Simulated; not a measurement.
input.yaml

```yaml
crystal:
  lattice:
    - [2.8541050175, 0.0, 0.0]
    - [-1.4270525088, 2.4717274502, 0.0]
    - [0.0, 0.0, 3.8776696021]
  atoms:
    - { symbol: Cr, position: [0.3333333333, 0.6666666667, 0.25], spin: 3.096 }
    - { symbol: Cr, position: [0.6666666667, 0.3333333333, 0.75], spin: -3.096 }
hamiltonian:
  xc: r2scan
  pseudopotentials:
    kind: paw
    paw:
      Cr: "pseudopotentials/Cr.paw"
basis:
  ecutwfc: 500
  fft_grid_basis: typed
kpoints:
  mp_grid: { grid: [14, 14, 9], shift: [0, 0, 0] }
magnetization:
  spin_polarized: true
scf:
  occupations: { method: fermi_dirac, width: 0.05 }
  lower_state_search: "off"
output:
  stress: true
```

and its output:

```
Engine: dft, x86_64-unknown-linux-gnu
Pseudopotentials: kind: paw
Pseudopotential: Cr, paw, valence charge 14, recommended cutoff 500 eV (meta_gga) 
Functional definition: r2SCAN
  parameter k0 = 0.174
  parameter k1 = 0.065
  parameter a1 = 4.9479
  exchange = r2scan_x(k0 = k0, k1 = k1, a1 = a1)
  correlation = r2scan_c
Crystal: 2 atoms, lattice volume = 27.355 Å³
Basis set: ecut = 500 eV, 687 PW (Γ), exchange–correlation on 96×96×120 points (64 copies of the dense FFT grid, shifted against one another)
Bands: 22, of which v1, the nominal top of the filled ones, is band 14 counted from 1 (13 counted from 0)
Symmetry: 12 space group operations
Space group: P-6m2 (ITA 187), of the structure as read, at distance tolerance 3.0e-5 Å
Magnetic group: BNS 194.267 (UNI 1497), of the structure as read, at distance tolerance 3.0e-5 Å
k-points: 120 of 1764 (time reversal used)
Non-local potential: Cr, projectors of the file, l = 0: 3, l = 1: 2, l = 2: 3, l = 3: 1
PAW form: soft (Blöchl's): semilocal exchange-correlation on the pseudo side does not see the compensation charge
PAW frozen core: Cr, regenerated for the run's functional (the file was generated under x = pbe(κ = 0.804, μ = 0.2195149727645171), c = pbe(β = 0.06672455060314922))
PAW one-centre angular grid: Cr, 590 points (default); XC on 160 Gauss nodes
Initial density: superposition of atomic densities (chi_scale 0.1, normalization cell)
Starting moments: Σ|m| = 6.192 μB on 2 of 2 sites
Starting magnetic order: antiferromagnet; an inversion exchanges its spin sublattices: spin-degenerate at every k-point
Initial wavefunctions: pseudopotential atomic-orbital guess
Functional: x = r2scan, c = r2scan; τ floored in thin density (d = 2e-4 eV/Å³)
SCF iter   1: F=-6760.273418 eV  HF=-6765.997366 eV  |F-HF|=5.72e0  |Δ(HF+E_count)|=         —  Δρ=9.78e-2 (↑9.78e-2 ↓9.78e-2)  dr2=7.71e0  dr2_τ=3.94e-2  dr2_m=3.75e-1  M=0.000 μB ∫|m|=4.718 μB  β_m=0.30  ethr=3.10e-3  ⟨swp⟩=3.9  Hψ=19409  notcnv=0
SCF iter   2: F=-6763.624703 eV  HF=-6764.396038 eV  |F-HF|=7.71e-1  |Δ(HF+E_count)|=    1.60e0  Δρ=4.23e-2 (↑4.23e-2 ↓4.23e-2)  dr2=1.78e0  dr2_τ=1.79e-2  dr2_m=2.04e-2  M=-0.000 μB ∫|m|=5.283 μB  β_m=0.30  ethr=3.10e-3  ⟨swp⟩=2.5  Hψ=12469  notcnv=0  defer=450
Mixer restart at iter 2: flushing history
spin-set hold released at iteration 2 (the charge has settled, or the pull on large starting moments outlasts its swing): the magnetisation degrees of freedom join the quasi-Newton model from the next iteration; the mixer history was flushed
SCF iter   3: F=-6764.325654 eV  HF=-6764.292531 eV  |F-HF|=3.31e-2  |Δ(HF+E_count)|=   1.04e-1  Δρ=2.03e-2 (↑2.03e-2 ↓2.03e-2)  dr2=1.58e-1  dr2_τ=5.76e-3  dr2_m=4.84e-2  M=-0.000 μB ∫|m|=5.581 μB  β_m=0.30  ethr=3.10e-3  ⟨swp⟩=2.8  Hψ=10912  notcnv=0  defer=448  κ⁻¹=1.0e0(r=1)
SCF iter   4: F=-6764.356518 eV  HF=-6764.332618 eV  |F-HF|=2.39e-2  |Δ(HF+E_count)|=   4.01e-2  Δρ=1.68e-2 (↑1.68e-2 ↓1.68e-2)  dr2=4.27e-2  dr2_τ=2.54e-3  dr2_m=4.93e-2  M=0.000 μB ∫|m|=5.688 μB  β_m=0.30  ethr=5.64e-4  ⟨swp⟩=2.3  Hψ=8760  notcnv=0  defer=440  κ⁻¹=1.1e-2(r=2)
SCF iter   5: F=-6764.381629 eV  HF=-6764.376042 eV  |F-HF|=5.59e-3  |Δ(HF+E_count)|=   4.34e-2  Δρ=9.07e-3 (↑9.05e-3 ↓9.07e-3)  dr2=4.92e-3  dr2_τ=4.44e-4  dr2_m=1.92e-2  M=-0.000 μB ∫|m|=5.892 μB  β_m=0.30  ethr=1.52e-4  ⟨swp⟩=2.2  Hψ=10720  notcnv=0  defer=440  κ⁻¹=1.4e-3(r=3)
SCF iter   6: F=-6764.385481 eV  HF=-6764.382991 eV  |F-HF|=2.49e-3  |Δ(HF+E_count)|=   6.95e-3  Δρ=5.72e-3 (↑5.72e-3 ↓5.58e-3)  dr2=1.26e-3  dr2_τ=1.93e-4  dr2_m=7.43e-3  M=0.001 μB ∫|m|=5.940 μB  β_m=0.30  ethr=1.76e-5  ⟨swp⟩=2.1  Hψ=9029  notcnv=0  defer=440  κ⁻¹=4.6e-4(r=4)
SCF iter   7: F=-6764.387367 eV  HF=-6764.389798 eV  |F-HF|=2.43e-3  |Δ(HF+E_count)|=   6.81e-3  Δρ=2.98e-3 (↑7.96e-4 ↓2.98e-3)  dr2=3.13e-3  dr2_τ=3.37e-5  dr2_m=6.42e-4  M=-0.011 μB ∫|m|=6.089 μB  β_m=0.30  ethr=4.48e-6  ⟨swp⟩=2.1  Hψ=10434  notcnv=0  defer=440  κ⁻¹=2.7e-4(r=5)
SCF iter   8: F=-6764.390030 eV  HF=-6764.389825 eV  |F-HF|=2.05e-4  |Δ(HF+E_count)|=   2.79e-5  Δρ=1.40e-3 (↑1.40e-3 ↓9.04e-4)  dr2=2.21e-4  dr2_τ=9.19e-6  dr2_m=2.77e-4  M=0.002 μB ∫|m|=6.097 μB  β_m=0.30  ethr=4.48e-6  ⟨swp⟩=1.2  Hψ=6102  notcnv=0  defer=440  κ⁻¹=1.6e-5(r=6)
SCF iter   9: F=-6764.390427 eV  HF=-6764.390225 eV  |F-HF|=2.01e-4  |Δ(HF+E_count)|=   4.00e-4  Δρ=6.62e-4 (↑6.62e-4 ↓6.52e-4)  dr2=1.37e-4  dr2_τ=5.29e-6  dr2_m=5.18e-5  M=-0.000 μB ∫|m|=6.117 μB  β_m=0.30  ethr=7.88e-7  ⟨swp⟩=2.0  Hψ=9213  notcnv=0  defer=440  κ⁻¹=1.4e-5(r=7)
SCF iter  10: F=-6764.390493 eV  HF=-6764.390471 eV  |F-HF|=2.20e-5  |Δ(HF+E_count)|=   2.46e-4  Δρ=2.99e-4 (↑2.91e-4 ↓2.99e-4)  dr2=6.36e-6  dr2_τ=4.00e-7  dr2_m=1.92e-5  M=-0.000 μB ∫|m|=6.124 μB  β_m=0.30  ethr=4.88e-7  ⟨swp⟩=2.4  Hψ=8388  notcnv=0  defer=440  κ⁻¹=2.0e-6(r=8)
SCF iter  11: F=-6764.390519 eV  HF=-6764.390511 eV  |F-HF|=7.79e-6  |Δ(HF+E_count)|=   4.00e-5  Δρ=1.19e-4 (↑1.19e-4 ↓1.19e-4)  dr2=3.39e-6  dr2_τ=9.57e-8  dr2_m=2.23e-6  M=-0.000 μB ∫|m|=6.131 μB  β_m=0.30  ethr=2.27e-8  ⟨swp⟩=2.1  Hψ=8508  notcnv=0  defer=440  κ⁻¹=3.9e-6(r=8)
SCF iter  12: F=-6764.390523 eV  HF=-6764.390522 eV  |F-HF|=1.63e-6  |Δ(HF+E_count)|=   1.04e-5  Δρ=5.68e-5 (↑5.68e-5 ↓5.65e-5)  dr2=4.81e-7  dr2_τ=2.26e-8  dr2_m=6.72e-7  M=-0.000 μB ∫|m|=6.132 μB  β_m=0.30  ethr=1.21e-8  ⟨swp⟩=2.2  Hψ=7274  notcnv=0  defer=440  κ⁻¹=6.4e-7(r=8)
SCF iter  13: F=-6764.390524 eV  HF=-6764.390524 eV  |F-HF|=2.26e-7  |Δ(HF+E_count)|=   2.47e-6  Δρ=1.80e-5 (↑1.79e-5 ↓1.80e-5)  dr2=1.24e-7  dr2_τ=1.41e-9  dr2_m=4.47e-8  M=-0.000 μB ∫|m|=6.134 μB  β_m=0.30  ethr=1.72e-9  ⟨swp⟩=2.1  Hψ=6979  notcnv=0  defer=440  κ⁻¹=2.2e-6(r=8)
SCF iter  14: F=-6764.390525 eV  HF=-6764.390525 eV  |F-HF|=2.31e-8  |Δ(HF+E_count)|=   3.60e-7  Δρ=5.82e-6 (↑5.69e-6 ↓5.82e-6)  dr2=1.74e-9  dr2_τ=2.91e-10  dr2_m=7.37e-9  M=-0.000 μB ∫|m|=6.134 μB  ethr=3.57e-10  ⟨swp⟩=4.0  Hψ=14158  notcnv=0
SCF 1 converged in 14 iterations: F = -6764.390525 eV  dr2 = 1.74e-9
this state was not tested for a lower state beside it, because the mixer in use, unlike msr1, does not test its closes by its own steps (another_mixer; see scf.mixing.algorithm and scf.lower_state_search)
SCF converged after 14 iterations
Magnetization: -0.0000 μB (14.0000 up, 14.0000 down)
Absolute magnetization: 6.1338 μB (∫|ρ↑−ρ↓|, with the PAW one-centre terms)
Spin contamination: 2.5812 ħ² per cell (⟨S²⟩ above its minimum at these occupations)
Per-site moments (μB) at R_I (Å): [(2.796291619557093, 1.0495985727254458), (-2.7962933971261332, 1.0495985727254458)]
Free energy (F): -6764.390525 eV
Harris-Foulkes:  -6764.390525 eV  (|F-HF|=2.31e-8)
Internal energy: -6764.371821 eV  (E = F + TS)
E sigma→0 (E₀):  -6764.381173 eV
Entropy (-TS):   -0.018703 eV (-9.352 meV/atom)
Fermi energy:    16.381337 eV
--- Per-component energies (eV) ---
  E_band       = -398.166741
  E_kinetic    = 686.408081
  E_local      = -2698.024480  (includes V_loc(G=0)·N_el)
  E_nonlocal   = 166.776828
  E_hartree    = 1162.266602
  E_xc         = -273.537820
  E_vxc        = -398.307148  (∫ρ·V_xc dr)
  E_paw        = -2412.345632  (= ΣΔE_a)
  E_vpaw       = -505.104244  (= ΣTr[D̂ρ^β])
  E_aug_tail   = 0.000427  (compensation charges beyond the density's cutoff)
  E_vtau       = 25.551566  (kinetic-family band-sum trace: ∫τ·v_τ [+ j·A + Jᵃ·Aᵃ] dr)
  E_ewald      = -3395.371174
  E_core_change = -0.544655  (= ΣΔE_core)
  E_smearing   = -0.018703  (= −TS)
  E_closure    = -0.000000  (closes the sum)
  Σ components = -6764.390525   (vs F -6764.390525, Δ=0.00e0)
--- Stress (GPa, compression-positive) ---
        5.744460      -0.000000       0.000000
        0.000000       5.744460       0.000000
        0.000000       0.000000       7.140142
  P = ⅓ Tr σ = 6.2097 GPa (62.097 kbar)
```

Launched by

```sh
dft run input.yaml --threads 1 --pin off --max-ram 3584MiB --backend cpu --events-out ev --progress --plain --runs-dir out
```

On 1 thread of Intel(R) Xeon(R) Platinum 8259CL CPU @ 2.50GHz (Skylake/Cascade Lake) (shared host) this took about 58 s of wall time and 58 s of CPU time.
